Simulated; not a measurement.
A relaxation of cell and atoms of a 12-atom cell of ZrTiO4 built on tetragonal HfO2 (relaxed group P2_1/m) with the program, at the level r2SCAN. The starting cell comes from a relaxation with PBE.

```yaml
crystal:
  lattice:
    - [5.3381689895, 0.0, -0.6058829326]
    - [0.0, 3.465586278, 0.0]
    - [-0.8349150175, 0.0, 7.3523809182]
  atoms:
    - { symbol: Zr, position: [0.7529691403, 0.75, 0.8312696058] }
    - { symbol: Zr, position: [0.2470308597, 0.25, 0.1687303942] }
    - { symbol: O, position: [0.061707426, 0.25, 0.8736458861] }
    - { symbol: O, position: [0.5629968496, 0.25, 0.8618619429] }
    - { symbol: O, position: [0.4370031504, 0.75, 0.1381380571] }
    - { symbol: O, position: [0.938292574, 0.75, 0.1263541139] }
    - { symbol: Ti, position: [0.7759667817, 0.75, 0.3342697832] }
    - { symbol: Ti, position: [0.2240332183, 0.25, 0.6657302168] }
    - { symbol: O, position: [0.0968624192, 0.25, 0.3979451857] }
    - { symbol: O, position: [0.6180214397, 0.25, 0.3568642416] }
    - { symbol: O, position: [0.3819785603, 0.75, 0.6431357584] }
    - { symbol: O, position: [0.9031375808, 0.75, 0.6020548143] }
kpoints:
  mp_grid: { grid: [4, 6, 4] }
hamiltonian:
  xc: r2scan
scf:
  occupations: { method: fermi_dirac, width: 0.02 }
relax:
  f_tol: 0.005
  cell: {}
```

The trajectory has 12 recorded frames, each with fractional positions and then forces in eV/Å along x, y and z. The last, and any step after a large change of cell, is solved on a basis re-selected at its cell; pressure is positive in compression.

Step 1: energy 0.0 meV/atom from step 1, largest force component 0.093 eV/Å, pressure -4.46 GPa; a = 5.372 Å, b = 3.466 Å, c = 7.400 Å, α = 90.00°, β = 102.95°, γ = 90.00°
```
Zr 0.7530 0.7500 0.8313    -0.047   0.000   0.014
Zr 0.2470 0.2500 0.1687     0.047   0.000  -0.014
O  0.0617 0.2500 0.8736     0.032   0.000  -0.078
O  0.5630 0.2500 0.8619     0.001   0.000  -0.093
O  0.4370 0.7500 0.1381    -0.001   0.000   0.093
O  0.9383 0.7500 0.1264    -0.032   0.000   0.078
Ti 0.7760 0.7500 0.3343    -0.019   0.000   0.036
Ti 0.2240 0.2500 0.6657     0.019   0.000  -0.036
O  0.0969 0.2500 0.3979    -0.012   0.000   0.068
O  0.6180 0.2500 0.3569     0.070   0.000  -0.070
O  0.3820 0.7500 0.6431    -0.070   0.000   0.070
O  0.9031 0.7500 0.6021     0.012   0.000  -0.068
```

Step 2: energy -3.8 meV/atom from step 1, largest force component 0.117 eV/Å, pressure +0.11 GPa; a = 5.318 Å, b = 3.442 Å, c = 7.337 Å, α = 90.00°, β = 102.66°, γ = 90.00°
```
Zr 0.7519 0.7500 0.8326    -0.012   0.000   0.067
Zr 0.2481 0.2500 0.1674     0.012   0.000  -0.067
O  0.0592 0.2500 0.8737     0.038   0.000  -0.104
O  0.5604 0.2500 0.8639    -0.117   0.000  -0.024
O  0.4396 0.7500 0.1361     0.117   0.000   0.024
O  0.9408 0.7500 0.1263    -0.038   0.000   0.104
Ti 0.7769 0.7500 0.3349     0.029   0.000   0.022
Ti 0.2231 0.2500 0.6651    -0.029   0.000  -0.022
O  0.0956 0.2500 0.3970    -0.089   0.000   0.088
O  0.6174 0.2500 0.3585     0.013   0.000   0.022
O  0.3826 0.7500 0.6415    -0.013   0.000  -0.022
O  0.9044 0.7500 0.6030     0.089   0.000  -0.088
```

Step 3: energy -4.0 meV/atom from step 1, largest force component 0.065 eV/Å, pressure +0.27 GPa; a = 5.322 Å, b = 3.433 Å, c = 7.336 Å, α = 90.00°, β = 102.60°, γ = 90.00°
```
Zr 0.7511 0.7500 0.8331    -0.009   0.000   0.045
Zr 0.2489 0.2500 0.1669     0.009   0.000  -0.045
O  0.0594 0.2500 0.8728    -0.059   0.000   0.062
O  0.5576 0.2500 0.8634     0.044   0.000   0.030
O  0.4424 0.7500 0.1366    -0.044   0.000  -0.030
O  0.9406 0.7500 0.1272     0.059   0.000  -0.062
Ti 0.7776 0.7500 0.3360     0.027   0.000   0.000
Ti 0.2224 0.2500 0.6640    -0.027   0.000   0.000
O  0.0946 0.2500 0.3963    -0.061   0.000   0.065
O  0.6171 0.2500 0.3595    -0.006   0.000   0.055
O  0.3829 0.7500 0.6405     0.006   0.000  -0.055
O  0.9054 0.7500 0.6037     0.061   0.000  -0.065
```

Step 4: energy -4.2 meV/atom from step 1, largest force component 0.048 eV/Å, pressure +0.17 GPa; a = 5.314 Å, b = 3.433 Å, c = 7.339 Å, α = 90.00°, β = 102.44°, γ = 90.00°
```
Zr 0.7511 0.7500 0.8330    -0.004   0.000   0.025
Zr 0.2489 0.2500 0.1670     0.004   0.000  -0.025
O  0.0591 0.2500 0.8732    -0.048   0.000   0.014
O  0.5571 0.2500 0.8632     0.038   0.000   0.028
O  0.4429 0.7500 0.1368    -0.038   0.000  -0.028
O  0.9409 0.7500 0.1268     0.048   0.000  -0.014
Ti 0.7778 0.7500 0.3361     0.017   0.000   0.013
Ti 0.2222 0.2500 0.6639    -0.017   0.000  -0.013
O  0.0939 0.2500 0.3967    -0.024   0.000  -0.033
O  0.6168 0.2500 0.3600    -0.022   0.000   0.025
O  0.3832 0.7500 0.6400     0.022   0.000  -0.025
O  0.9061 0.7500 0.6033     0.024   0.000   0.033
```

Q: Estimate where the relaxation ends.

A:
Step 5: energy -4.2 meV/atom from step 1, largest force component 0.089 eV/Å, pressure -0.31 GPa; a = 5.304 Å, b = 3.422 Å, c = 7.359 Å, α = 90.00°, β = 102.34°, γ = 90.00°
```
Zr 0.7516 0.7500 0.8336    -0.087   0.000   0.029
Zr 0.2484 0.2500 0.1664     0.087   0.000  -0.029
O  0.0576 0.2500 0.8730     0.015   0.000  -0.010
O  0.5554 0.2500 0.8642     0.023   0.000  -0.040
O  0.4446 0.7500 0.1358    -0.023   0.000   0.040
O  0.9424 0.7500 0.1270    -0.015   0.000   0.010
Ti 0.7791 0.7500 0.3370    -0.089   0.000  -0.030
Ti 0.2209 0.2500 0.6630     0.089   0.000   0.030
O  0.0918 0.2500 0.3956    -0.047   0.000   0.034
O  0.6143 0.2500 0.3618     0.085   0.000  -0.008
O  0.3857 0.7500 0.6382    -0.085   0.000   0.008
O  0.9082 0.7500 0.6044     0.047   0.000  -0.034
```

Step 6: energy -4.3 meV/atom from step 1, largest force component 0.018 eV/Å, pressure -0.05 GPa; a = 5.307 Å, b = 3.424 Å, c = 7.354 Å, α = 90.00°, β = 102.43°, γ = 90.00°
```
Zr 0.7512 0.7500 0.8334     0.009   0.000   0.006
Zr 0.2488 0.2500 0.1666    -0.009   0.000  -0.006
O  0.0581 0.2500 0.8731     0.009   0.000   0.001
O  0.5561 0.2500 0.8639     0.002   0.000  -0.006
O  0.4439 0.7500 0.1361    -0.002   0.000   0.006
O  0.9419 0.7500 0.1269    -0.009   0.000  -0.001
Ti 0.7785 0.7500 0.3366     0.018   0.000  -0.001
Ti 0.2215 0.2500 0.6634    -0.018   0.000   0.001
O  0.0922 0.2500 0.3959    -0.010   0.000   0.006
O  0.6155 0.2500 0.3614     0.006   0.000   0.000
O  0.3845 0.7500 0.6386    -0.006   0.000   0.000
O  0.9078 0.7500 0.6041     0.010   0.000  -0.006
```

Step 7: energy -4.3 meV/atom from step 1, largest force component 0.021 eV/Å, pressure +0.09 GPa; a = 5.308 Å, b = 3.420 Å, c = 7.362 Å, α = 90.00°, β = 102.56°, γ = 90.00°
```
Zr 0.7517 0.7500 0.8329    -0.004   0.000   0.015
Zr 0.2483 0.2500 0.1671     0.004   0.000  -0.015
O  0.0588 0.2500 0.8734    -0.010   0.000  -0.006
O  0.5565 0.2500 0.8636     0.000   0.000   0.003
O  0.4435 0.7500 0.1364     0.000   0.000  -0.003
O  0.9412 0.7500 0.1266     0.010   0.000   0.006
Ti 0.7791 0.7500 0.3364    -0.021   0.000  -0.001
Ti 0.2209 0.2500 0.6636     0.021   0.000   0.001
O  0.0913 0.2500 0.3958     0.004   0.000  -0.001
O  0.6156 0.2500 0.3615     0.001   0.000   0.018
O  0.3844 0.7500 0.6385    -0.001   0.000  -0.018
O  0.9087 0.7500 0.6042    -0.004   0.000   0.001
```

Step 8: energy -4.3 meV/atom from step 1, largest force component 0.033 eV/Å, pressure -0.14 GPa; a = 5.309 Å, b = 3.419 Å, c = 7.371 Å, α = 90.00°, β = 102.69°, γ = 90.00°
```
Zr 0.7519 0.7500 0.8329    -0.008   0.000  -0.033
Zr 0.2481 0.2500 0.1671     0.008   0.000   0.033
O  0.0587 0.2500 0.8732    -0.004   0.000   0.021
O  0.5565 0.2500 0.8636     0.006   0.000   0.005
O  0.4435 0.7500 0.1364    -0.006   0.000  -0.005
O  0.9413 0.7500 0.1268     0.004   0.000  -0.021
Ti 0.7791 0.7500 0.3363    -0.009   0.000   0.032
Ti 0.2209 0.2500 0.6637     0.009   0.000  -0.032
O  0.0914 0.2500 0.3959     0.002   0.000  -0.015
O  0.6156 0.2500 0.3618    -0.005   0.000  -0.008
O  0.3844 0.7500 0.6382     0.005   0.000   0.008
O  0.9086 0.7500 0.6041    -0.002   0.000   0.015
```

Step 9: energy -4.3 meV/atom from step 1, largest force component 0.011 eV/Å, pressure -0.02 GPa; a = 5.308 Å, b = 3.419 Å, c = 7.368 Å, α = 90.00°, β = 102.65°, γ = 90.00°
```
Zr 0.7518 0.7500 0.8328     0.009   0.000   0.006
Zr 0.2482 0.2500 0.1672    -0.009   0.000  -0.006
O  0.0587 0.2500 0.8733     0.004   0.000  -0.005
O  0.5564 0.2500 0.8636    -0.003   0.000  -0.001
O  0.4436 0.7500 0.1364     0.003   0.000   0.001
O  0.9413 0.7500 0.1267    -0.004   0.000   0.005
Ti 0.7790 0.7500 0.3365     0.001   0.000  -0.011
Ti 0.2210 0.2500 0.6635    -0.001   0.000   0.011
O  0.0912 0.2500 0.3958    -0.003   0.000   0.000
O  0.6154 0.2500 0.3619     0.000   0.000   0.002
O  0.3846 0.7500 0.6381     0.000   0.000  -0.002
O  0.9088 0.7500 0.6042     0.003   0.000   0.000
```

Step 10 (rejected): energy -4.3 meV/atom from step 1, largest force component 0.007 eV/Å, pressure +0.02 GPa; a = 5.308 Å, b = 3.419 Å, c = 7.365 Å, α = 90.00°, β = 102.68°, γ = 90.00°
```
Zr 0.7519 0.7500 0.8328    -0.003   0.000  -0.003
Zr 0.2481 0.2500 0.1672     0.003   0.000   0.003
O  0.0588 0.2500 0.8733    -0.001   0.000   0.003
O  0.5566 0.2500 0.8636    -0.001   0.000  -0.004
O  0.4434 0.7500 0.1364     0.001   0.000   0.004
O  0.9412 0.7500 0.1267     0.001   0.000  -0.003
Ti 0.7789 0.7500 0.3365    -0.005   0.000  -0.001
Ti 0.2211 0.2500 0.6635     0.005   0.000   0.001
O  0.0910 0.2500 0.3958     0.003   0.000  -0.007
O  0.6153 0.2500 0.3620     0.000   0.000  -0.002
O  0.3847 0.7500 0.6380     0.000   0.000   0.002
O  0.9090 0.7500 0.6042    -0.003   0.000   0.007
```

Step 11: energy -4.3 meV/atom from step 1, largest force component 0.003 eV/Å, pressure 0.00 GPa; a = 5.308 Å, b = 3.419 Å, c = 7.366 Å, α = 90.00°, β = 102.66°, γ = 90.00°
```
Zr 0.7519 0.7500 0.8328     0.001   0.000  -0.002
Zr 0.2481 0.2500 0.1672    -0.001   0.000   0.002
O  0.0587 0.2500 0.8733     0.000   0.000   0.000
O  0.5565 0.2500 0.8636    -0.001   0.000   0.000
O  0.4435 0.7500 0.1364     0.001   0.000   0.000
O  0.9413 0.7500 0.1267     0.000   0.000   0.000
Ti 0.7789 0.7500 0.3365    -0.002   0.000  -0.001
Ti 0.2211 0.2500 0.6635     0.002   0.000   0.001
O  0.0911 0.2500 0.3958     0.000   0.000  -0.003
O  0.6153 0.2500 0.3620     0.000   0.000   0.000
O  0.3847 0.7500 0.6380     0.000   0.000   0.000
O  0.9089 0.7500 0.6042     0.000   0.000   0.003
```

Step 12: energy -4.1 meV/atom from step 1, largest force component 0.003 eV/Å, pressure +0.02 GPa; a = 5.308 Å, b = 3.419 Å, c = 7.366 Å, α = 90.00°, β = 102.66°, γ = 90.00°
```
Zr 0.7519 0.7500 0.8328     0.001   0.000  -0.002
Zr 0.2481 0.2500 0.1672    -0.001   0.000   0.002
O  0.0587 0.2500 0.8733     0.000   0.000   0.001
O  0.5565 0.2500 0.8636    -0.001   0.000   0.000
O  0.4435 0.7500 0.1364     0.001   0.000   0.000
O  0.9413 0.7500 0.1267     0.000   0.000  -0.001
Ti 0.7789 0.7500 0.3365    -0.002   0.000  -0.001
Ti 0.2211 0.2500 0.6635     0.002   0.000   0.001
O  0.0911 0.2500 0.3958     0.001   0.000  -0.003
O  0.6153 0.2500 0.3620     0.000   0.000   0.000
O  0.3847 0.7500 0.6380     0.000   0.000   0.000
O  0.9089 0.7500 0.6042    -0.001   0.000   0.003
```

In 11 steps the volume changed by -2.8 %; between the first SCF and the last, each on a basis chosen for its cell, the energy fell by 4.1 meV an atom. At the end: the symmetry is P2_1/m (No. 11, monoclinic); conventional cell a = 5.308 Å, b = 3.419 Å, c = 7.366 Å, β = 102.7°, 10.87 Å³ an atom. Zr is surrounded by 7 O at 2.04–2.33 Å; O is surrounded by 1 Ti at 1.93 Å and 3 Zr at 2.18–2.33 Å; O is surrounded by 2 Zr at 2.04 Å and 1 Ti at 2.05 Å; Ti is surrounded by 7 O at 1.93–2.35 Å; O is surrounded by 3 Ti at 1.94–2.35 Å and 1 Zr at 2.04 Å; O is surrounded by 2 Ti at 1.95 Å and 1 Zr at 2.15 Å.

It took 52 s on 1 × NVIDIA H100 80GB HBM3 with 2 threads of AMD EPYC 7R13 Processor (Zen 3), with other jobs on the host, load about 1.0 per core; peak host memory 1.3 GiB.

The structure was generated, not taken from experiment, and needn't be the ground state; spin polarisation is off.
